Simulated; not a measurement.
What a trial cell of SiGe₃ relaxes into

All numbers below come from DFT PBE, scalar-relativistic, plane waves, PAW. Cutoff 420 eV, Gaussian smearing, Γ-centred meshes. Cell and atoms relax first on a coarse mesh, the cell is then made exact in the group found at 0.06 to 0.08 Å, and last on a converged mesh; the steps can't lower the symmetry of their start. No spin polarisation.

The guess for SiGe₃ was proposed by analogy with related compounds (P-4m2, No. 115). Its size is a guess.

```cif
data_structure
_symmetry_space_group_name_H-M 'P 1'
_symmetry_Int_Tables_number 1
_cell_length_a 3.9600
_cell_length_b 3.9600
_cell_length_c 5.6000
_cell_angle_alpha 90.000
_cell_angle_beta 90.000
_cell_angle_gamma 90.000
_cell_volume 87.82
loop_
_atom_site_label
_atom_site_type_symbol
_atom_site_fract_x
_atom_site_fract_y
_atom_site_fract_z
_atom_site_occupancy
Si1 Si 0.00000 0.00000 0.00000 1
Ge1 Ge 0.50000 0.50000 0.50000 1
Ge2 Ge 0.50000 0.00000 0.75000 1
Ge3 Ge 0.00000 0.50000 0.25000 1
```

Energies over the elements count from the elements' standard structures at the same level, with no fitted energy shifts.

Question: What does it relax into?

Answer: The symmetry stays P-4m2 (No. 115). The volume per atom grows by 4.1 %, from 22.0 to 22.9 Å³. The shortest distance goes from 2.42 Å (Si–Ge and Ge–Ge) to 2.44 Å (Si–Ge). Conventional cell: a = 4.014 Å, c = 5.676 Å. Around Si lie 4 Ge at 2.44 Å; Ge on a site of symmetry -4m2 has 4 Ge at 2.48 Å; Ge on a site of symmetry 2mm is surrounded by 2 Si at 2.44 Å and 2 Ge at 2.48 Å.

```cif
data_structure
_symmetry_space_group_name_H-M 'P-4m2'
_symmetry_Int_Tables_number 115
_cell_length_a 4.0136
_cell_length_b 4.0136
_cell_length_c 5.6757
_cell_angle_alpha 90.000
_cell_angle_beta 90.000
_cell_angle_gamma 90.000
_cell_volume 91.43
loop_
_atom_site_label
_atom_site_type_symbol
_atom_site_symmetry_multiplicity
_atom_site_Wyckoff_symbol
_atom_site_fract_x
_atom_site_fract_y
_atom_site_fract_z
_atom_site_occupancy
Si1 Si 1 a 0.00000 0.00000 0.00000 1
Ge1 Ge 1 c 0.50000 0.50000 0.50000 1
Ge2 Ge 2 g 0.50000 0.00000 0.75643 1
```

Question: Give its energy and gap.

Answer: The formation energy is +0.014 eV/atom. The gap on the 10×10×6 mesh of the 4-atom cell is 0.16 eV.

The formation energy is too near zero to say whether this cell lies below the elements.

The last run used Gaussian smearing of 0.01 eV. Kohn–Sham gaps at this level usually fall short of measured ones. Small gaps are read on the mesh alone, and bands can cross between its points. A structure relaxed within its symmetry needn't be a true minimum.

Cost: of two of the runs behind this (PBE cell relaxation; inputs of 4 atoms), the shorter took 7.2 s of wall time and the longer 40 s, on one thread of Intel Xeon 6975P-C (Granite Rapids). Launch command: `dft run input.yaml --threads 1 --pin off --max-ram 2560MiB --backend cpu --events-out ev --progress --plain --runs-dir out`. The hosts were shared with other jobs. The program was a development build.
